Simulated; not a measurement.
Crystal: ZrAs.

```
CELL_PARAMETERS angstrom
3.10380 0.00000 0.00000
-1.55190 2.68797 0.00000
0.00000 0.00000 5.40108
ATOMIC_POSITIONS crystal
Zr 0.00000 0.00000 0.00000
As 0.00000 0.00000 0.50000
```

The cell was built by a generator and needn't be a form met in nature.

- Program: an electronic-structure code
- Task: relaxation of cell and atoms
- Functional: PBEsol0
- Potentials or basis: built-in PAW
- Cutoff: 420 eV (not typed: the program's choice for these potentials)
- k mesh: 5 × 5 × 3
- Occupations: fermi-dirac, width 0.05 eV
- Spin: no spin polarisation

At the start: volume 22.53 Å³/atom.

**Question.** How do energy, volume and symmetry change on relaxing?

**Answer.** It ends after 6 steps and the volume is 22.52 Å³/atom (-0.1 %); space group P6/mmm (No. 191, to 0.05 Å).

The path:
```csv
step,energy change (eV),largest force (eV/Å),volume (Å³)
1,0.0000,0.0000,45.06
2,-0.0169,0.0000,45.04
3,-0.0252,0.0000,45.06
4,-0.0273,0.0000,45.00
5,-0.0273,0.0000,45.03
6,-0.0274,0.0000,45.03
```

Final structure:
```
CELL_PARAMETERS angstrom
3.14405 0.00000 0.00000
-1.57202 2.72283 0.00000
0.00000 0.00000 5.26010
ATOMIC_POSITIONS crystal
Zr 0.00000 0.00000 0.00000
As 0.00000 0.00000 0.50000
```

Caveat: the k mesh is coarse (spacing up to 0.47 Å⁻¹), so the values aren't converged, least of all with exact exchange; the plane-wave basis is chosen anew once the cell has moved, so the energies of steps on either side of that aren't comparable; the PAW data sets come from PBE, with cores solved anew for the run's functional, which leaves a small shift of forces and pressure.

Timing: a run of the PBEsol0 cell relaxation behind this (2 atoms in its input) took 2 min of wall time on 2 threads of Arm Neoverse N1, with a peak memory of 0.84 GiB. The command was `dft run input.yaml --threads 2 --pin off --max-ram 5632MiB --backend cpu --events-out ev --progress --plain --runs-dir out`. The host was shared with other jobs. The program was a development build.
